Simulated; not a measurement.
**YbS (zincblende type): how the settings move a single-point run**

Question: which choices in the input matter for YbS (zincblende type)?

Method: reference: DFT, PBEsol, all-electron PAW with datasets made for the crystal, scalar-relativistic.

5 further runs of the same task are left out: 5 that didn't finish.

## Step 1: The system as given

It takes space group F-43m (No. 216, cubic). The conventional cell has a = 4.514 Å, b = 4.514 Å, c = 4.514 Å, α = 90.00°, β = 90.00°, γ = 90.00°. Yb (site symmetry -43m) has 4 S at 1.95 Å as nearest neighbours. S (site symmetry -43m) is surrounded by 4 Yb at 1.95 Å.

Structure file:

```cif
data_structure
_symmetry_space_group_name_H-M 'F-43m'
_symmetry_Int_Tables_number 216
_cell_length_a 4.5140
_cell_length_b 4.5140
_cell_length_c 4.5140
_cell_angle_alpha 90.000
_cell_angle_beta 90.000
_cell_angle_gamma 90.000
_cell_volume 91.98
loop_
_atom_site_label
_atom_site_type_symbol
_atom_site_symmetry_multiplicity
_atom_site_Wyckoff_symbol
_atom_site_fract_x
_atom_site_fract_y
_atom_site_fract_z
_atom_site_occupancy
Yb1 Yb 4 a 0.00000 0.00000 0.00000 1
S1 S 4 d 0.25000 0.25000 0.75000 1
```

## Step 2: The reference run

input.yaml reads:

```yaml
crystal:
  lattice:
    - [0.0, 2.2569975638, 2.2569975638]
    - [2.2569975638, 0.0, 2.2569975638]
    - [2.2569975638, 2.2569975638, 0.0]
  atoms:
    - { symbol: Yb, position: [0.0, 0.0, 0.0] }
    - { symbol: S, position: [0.25, 0.25, 0.25] }
kpoints:
  mp_grid: { grid: [11, 11, 11] }
scf:
  occupations: { method: fermi_dirac, width: 0.08 }
hamiltonian:
  xc: pbesol
  pseudopotentials: { kind: all_electron, datasets: crystal }
output:
  forces: true
  stress: true
  eigenvalues: true
```

Started as:

```sh
dft run input.yaml --threads 1 --pin off --max-ram 3072MiB --backend cpu --events-out ev --progress --plain --runs-dir out
```

Excerpt of the output:

```text
[...]
Basis set: ecut = 480 eV, 537 PW (Γ), exchange–correlation on 54×54×54 points (8 copies of the dense FFT grid, shifted against one another)
[...]
k-points: 56 of 1331 (time reversal used)
[...]
SCF iter   1: F=—  HF=-393272.498959 eV  |F-HF|=—  |Δ(HF+E_count)|=         —  Δρ=7.20e-1  dr2=1.01e2  ethr=1.00e-1  ⟨swp⟩=2.0  Hψ=6393  notcnv=0
preconditioner: auto → Kerker (q_TF=auto, 2.852 Å⁻¹)  [metal: Δε(μ)=0.006 eV  Ē_g=12.238 eV  σ=0.080 eV  W_gap=0.02  n_scr=14 (ndim 8)  ℏωp=41.0 eV  f_vac=0.000  D(μ)=7.48/eV (n_scr^D=168)]
SCF iter   2: F=—  HF=-393312.124862 eV  |F-HF|=—  |Δ(HF+E_count)|=    3.96e1  Δρ=5.19e-1  dr2=4.34e1  ethr=1.00e-1  ⟨swp⟩=3.7  Hψ=3250  notcnv=0
[...]
SCF iter  14: F=—  HF=-393261.475636 eV  |F-HF|=—  |Δ(HF+E_count)|=   4.94e-7  Δρ=2.01e-5  dr2=6.34e-8  ethr=1.42e-8  ⟨swp⟩=3.0  Hψ=2093  notcnv=0
SCF iter  15: F=-393261.475636 eV  HF=-393261.475636 eV  |F-HF|=3.43e-9  |Δ(HF+E_count)|=   2.39e-9  Δρ=3.58e-6  dr2=2.28e-9  ethr=2.11e-10  ⟨swp⟩=3.3  Hψ=2583  notcnv=0
[...]
SCF converged after 15 iterations
Free energy (F): -393261.475628 eV
[...]
E sigma→0 (E₀):  -393261.465858 eV
[...]
Fermi energy:    26.907942 eV
[...]
  P = ⅓ Tr σ = 231.1812 GPa (2311.812 kbar)
[...]
```

Run time: 27 s. Hardware: 1 thread of Arm Neoverse V2, shared host; peak memory 0.66 GiB.

## Step 3: Changing settings: dispersion d4

input.yaml, as its differences from that of step 2:

```diff
@@ -15,2 +15,3 @@
   pseudopotentials: { kind: all_electron, datasets: crystal }
+  dispersion: d4
 output:
```

Started as:

```sh
dft run input.yaml --threads 1 --pin off --max-ram 3072MiB --backend cpu --events-out ev --progress --plain --runs-dir out
```

Log, cut to the lines that bear on the results:

```text
[...]
Pseudopotentials: kind: all_electron
Pseudopotential: Yb, paw, valence charge 24, recommended cutoff 480 eV (normal), Koelling and Harmon's equation, gaussian nucleus
Pseudopotential: S, paw, valence charge 14, recommended cutoff 480 eV (normal), Koelling and Harmon's equation, gaussian nucleus
Functional definition: PBEsol
[...]
Crystal: 2 atoms, lattice volume = 22.994 Å³
Basis set: ecut = 480 eV, 537 PW (Γ), exchange–correlation on 54×54×54 points (8 copies of the dense FFT grid, shifted against one another)
Bands: 19, of which v1, the nominal top of the filled ones, is band 15 counted from 1 (14 counted from 0)
Symmetry: 24 space group operations
Space group: F-43m (ITA 216), of the structure as read, at distance tolerance 2.8e-5 Å
k-points: 56 of 1331 (time reversal used)
[...]
SCF iter   1: F=—  HF=-393273.237085 eV  |F-HF|=—  |Δ(HF+E_count)|=         —  Δρ=7.20e-1  dr2=1.01e2  ethr=1.00e-1  ⟨swp⟩=2.0  Hψ=6393  notcnv=0
[...]
SCF iter  15: F=-393262.213762 eV  HF=-393262.213762 eV  |F-HF|=3.43e-9  |Δ(HF+E_count)|=   2.39e-9  Δρ=3.58e-6  dr2=2.28e-9  ethr=2.11e-10  ⟨swp⟩=3.3  Hψ=2583  notcnv=0
[...]
SCF converged after 15 iterations
Free energy (F): -393262.213754 eV
[...]
E sigma→0 (E₀):  -393262.203984 eV
Entropy (-TS):   -0.019540 eV (-9.770 meV/atom)
Past the cutoff: the bands carry plane waves up to 1.75 times it, of which those up to 1.5 times it add -0.000466 eV an atom, each by itself; the spheres take 0.000360 eV an atom off the energy for waves past 1.75 times it
By the cutoff:   a pressure is off by up to 0.011 GPa (1.2 times the spheres' own share and the shells' term, over an atom's volume, and 0.004 GPa: a bound that held against runs at twice the plane waves)
Past the cutoffs: a stress includes 0.0041 GPa for waves and charges beyond them, in addition to the slope of what the spheres take
In the spheres:  the bands' charges fall short by 4.1e-6 e at most (sound up to 1e-3), those of shells solved beside the bands by 4.0e-8 e (sound up to 5e-4)
Fermi energy:    26.907942 eV
[...]
  The terms above E_closure are by the made datasets' own strengths, without shells solved beside the bands.
--- Forces (eV/Å), atoms counted from 1 ---
  atom   1  Yb     0.00000000    -0.00000000    -0.00000000
  atom   2  S     -0.00000000    -0.00000000     0.00000000
[...]
--- Stress (GPa, compression-positive) ---
      226.610415       0.000000      -0.000000
        0.000000     226.610415       0.000000
       -0.000000       0.000000     226.610415
  P = ⅓ Tr σ = 226.6104 GPa (2266.104 kbar)
  It holds what live shells' own plane waves past their cutoff add
--- Band table (eV; the first three rows and the last of 56) ---
  k-point 0: bands = ["-25.0773", "2.6225", "2.6225", "2.6225", "11.2502", "20.6578", "20.6578", "20.6578", "24.6881", "25.5152", "25.5152", "25.5152", "25.5870", "25.5870", "25.5870", "29.3251", "29.3251"]
[...]
```

Wall time 26 s (1 thread of Arm Neoverse V2, shared host); peak memory 0.67 GiB.

The energy moves by -369.1 meV/atom, nearly all of it the dispersion term itself (-369.1 meV/atom); that offset belongs to the model and is no gain or loss of stability; the pressure goes from 231.2 to 226.6 GPa.

## Step 4: Comparison

| run | ending | energy change | pressure (GPa) | gap (eV) | force (eV/Å) | cycles | time |
| --- | --- | --- | --- | --- | --- | --- | --- |
| reference | converged | 0 | 231.2 | 0.00 | 0.00 | 15 | 27 s |
| 1: dispersion d4 | converged | -369.1 meV/atom (offset of the dispersion model) | 226.6 | 0.00 | 0.00 | 15 | 26 s |

Residual by cycle in the longest SCF loop of each run; runs are numbered as in the table. The quantity is the density residual dr2, in eV.

| cycle | reference | run 1 |
| --- | --- | --- |
| 1 | 101 | 101 |
| 2 | 43.4 | 43.4 |
| 4 | 6.42 | 6.42 |
| 5 | 12.6 | 12.6 |
| 6 | 0.0749 | 0.0749 |
| 7 | 0.002 | 0.002 |
| 9 | 3.8e-4 | 3.8e-4 |
| 10 | 0.00426 | 0.00426 |
| 11 | 2.0e-4 | 2.0e-4 |
| 12 | 3.9e-5 | 3.9e-5 |
| 14 | 6.3e-8 | 6.3e-8 |
| 15 | 2.3e-9 | 2.3e-9 |

The energy moves by -369.1 meV/atom, nearly all of it the dispersion term itself (-369.1 meV/atom); that offset belongs to the model and is no gain or loss of stability; the pressure goes from 231.2 to 226.6 GPa. The structure is not at rest: the sound run finds 231 GPa, so these are no properties of the relaxed crystal. 
